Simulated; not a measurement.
## Formation energy of WC-type LaBi

Method: PBE, scalar-relativistic; no spin polarisation; PAW, 420 eV, 8×8×8 k-mesh, Gaussian smearing of 0.05 eV. The datasets are the program's generated set soft_2.

This is a trial structure: such lanthanide and actinide compounds mostly take the rock-salt structure.

It takes space group P-6m2 (No. 187, hexagonal). The conventional cell has a = 4.567 Å, b = 4.567 Å, c = 4.199 Å, α = 90.00°, β = 90.00°, γ = 120.00°. La (site symmetry -6m2) has 6 Bi at 3.37 Å as nearest neighbours. Around Bi (site symmetry -6m2) lie 6 La at 3.37 Å. (Neighbours are counted to 15 % beyond the shortest distance.)

The elements were computed in their standard states with the same datasets, cutoff and functional. Absolute energies hang on the potentials; compare differences alone.

Energy of the relaxed cell (2 atoms, smearing extrapolated to zero): -18648.358 eV. Elements, in eV/atom: La -6250.096, Bi -12396.551.

Problem. What is the formation energy?

Solution. [-18648.358 − (1 × -6250.096 + 1 × -12396.551)] / 2 = -0.86 eV/atom, or -83 kJ per mole of atoms.

The value is for 0 K, without zero-point energy. A negative value shows stability against the elements alone, not against other compounds or structures.

Bader charges against formal ones: La +1.39 (+3), Bi −1.39 (−3). The cations give up 46 % of the formal charge; Bader charges stay under formal ones because the anions' density reaches into the cations' basins, the more so the higher the formal charge and the softer the anion.

Formal charges La³⁺, Bi³⁻ balance and leave closed shells on every ion, yet the run finds no gap: the anions' valence bands overlap the cations' empty bands. Semilocal functionals make gaps too small, by up to about 1 eV in such compounds, so the real crystal may have a narrow gap or be a semimetal.

Spin–orbit coupling, which matters for such heavy elements, is left out.

Cost: the PBE single point behind this (2 atoms in its input) took 25 s of wall time on 2 threads of Arm Neoverse V2, with a peak memory of 0.45 GiB. Command: `dft run input.yaml --threads 2 --pin off --max-ram 2662MiB --backend cpu --events-out ev --progress --plain --runs-dir out`. The host was shared, and the program was a development build.
